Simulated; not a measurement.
An added Zn started as a split pair with a Se atom in chalcopyrite CuGaSe2, 65 atoms, charge +2

All numbers come from an electronic-structure code (PAW, plane waves, no spin–orbit coupling) at the single k point (¼, ¼, ¼) without its symmetry partners. The atoms were relaxed with PBEsol in a fixed cell; other functionals are single points on those atoms unless said otherwise. The valence top and gap of the host come from the perfect supercell at Γ, which can miss a band edge that doesn't fold there, PBEsol gap 0.10 eV, HSE06 gap 1.39 eV. The charge correction uses an assumed dielectric constant of 11.

Cell: a = 11.140 Å, b = 11.140 Å, c = 11.071 Å, α = 90.00°, β = 90.00°, γ = 90.00°.

Nearest atoms after relaxation, from the placed atom (for vacancies from the middle of the vacant sites): Se at 2.36 Å, Cu at 2.48 Å, Se at 2.49 Å, Se at 2.51 Å, Se at 2.52 Å.

Chemical potentials μ are those of reference phases of the elements at zero temperature by the same functional (the usual solids, diamond for C, grey Sn, and the molecules H2, N2, O2, F2, Cl2, Br2 and S8).

| functional | E(defect) − E(host) − Σ nμ + q·E_VBM (eV) | monopole (eV) | alignment (eV) | formation energy at E_F = VBM (eV) | moment (μB) | wall time, shared host |
| --- | --- | --- | --- | --- | --- | --- |
| PBEsol | 0.69 | 0.67 | -0.03 | 1.33 | 0 (no spin) | 27 s on NVIDIA GB200 (relaxation) |
| HSE06 | -0.41 | 0.67 | -0.01 | 0.25 | 0 (no spin) | 49 s on NVIDIA GB200 |

HSE06 one-electron levels near the gap (the ten most localised at most), from the host's valence top, not corrected for the charge's images:

| level (eV) | spin | filling | atoms sharing it | element of the atom with most weight |
| --- | --- | --- | --- | --- |
| -0.11 | both | 2.00 | 49.7 | spread |
| -0.05 | both | 2.00 | 47.0 | spread |

All elements are taken at their own reference at once; growth conditions shift these energies, within the limits that competing phases set.

One k point and a cell of this size can leave errors of several tenths of an eV in such numbers.
